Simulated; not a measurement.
All numbers below come from an electronic-structure code, DFT PBE, scalar-relativistic, plane waves, PAW. All cells share a 420 eV cutoff and Γ-centred k meshes spaced at most about 0.3 Å⁻¹ (about 0.25 or finer for metals, 2π included). No spin polarisation.

Each guess is relaxed in cell and atoms at zero pressure, on a coarse mesh first where it starts far from rest and then on a converged one. The steps can't lower the symmetry of the start, but it can rise. Energies are static (0 K, no zero-point motion).

Two unrelaxed guesses for Sn₂Bi₂S:

A.

```
Sn Bi S
1.0
     4.74609    0.00000    0.00000
    -2.37305    4.11024    0.00000
     0.00000    0.00000    7.88361
Sn Bi S
2 2 1
Direct
  0.33333 0.66667 0.63080
  0.66667 0.33333 0.36920
  0.33333 0.66667 0.25080
  0.66667 0.33333 0.74920
  0.00000 0.00000 0.00000
```

B.

```
Sn Bi S
1.0
     4.47126    0.00000    0.00000
     0.00000    4.47126    0.00000
     0.00000    0.00000    7.17619
Sn Bi S
2 2 1
Direct
  0.50000 0.00000 0.00000
  0.00000 0.50000 0.00000
  0.50000 0.50000 0.66496
  0.50000 0.50000 0.33504
  0.50000 0.50000 0.00000
```

Question: Where do they end, and which end is lower?

Answer: A ends lower, by 0.57 eV/atom. A: P-3m1 at 30.8 Å³/atom → P-3m1 at 29.4 Å³/atom; B: P4/mmm at 28.7 Å³/atom → P4/mmm at 49.8 Å³/atom. Counting Bi or Sn atoms around S (for each partner element, those within 1.25 times its shortest distance or 1.15 times the sum of covalent radii, where it is the nearest in units of that sum or under 1.3; the shortest distance is added where it exceeds 1.18 times the sum of covalent radii), the end of A has S 6 from 3.0 Å and the end of B has S 6. End of A. Conventional cell: a = 4.299 Å, c = 9.198 Å. Sn has 3 Sn at 3.08 Å and 3 Bi at 3.14 Å; around Bi lie 3 S at 3.04 Å and 3 Sn at 3.14 Å; S has 6 Bi at 3.04 Å. End of B. Conventional cell: a = 5.438 Å, c = 8.415 Å. Sn is surrounded by 2 S at 2.72 Å, 4 Sn at 3.85 Å and 4 Bi at 3.88 Å; around Bi lie 1 S at 2.77 Å and 1 Bi at 2.88 Å; S has 4 Sn at 2.72 Å and 2 Bi at 2.77 Å.

Ends held by symmetry can be saddle points. Even the lowest of the cells shown lies +0.07 eV/atom against the elements. These runs have no spin–orbit coupling, which can matter for Bi. Some types were kept out of the candidates beforehand, so the set may lack a known form.
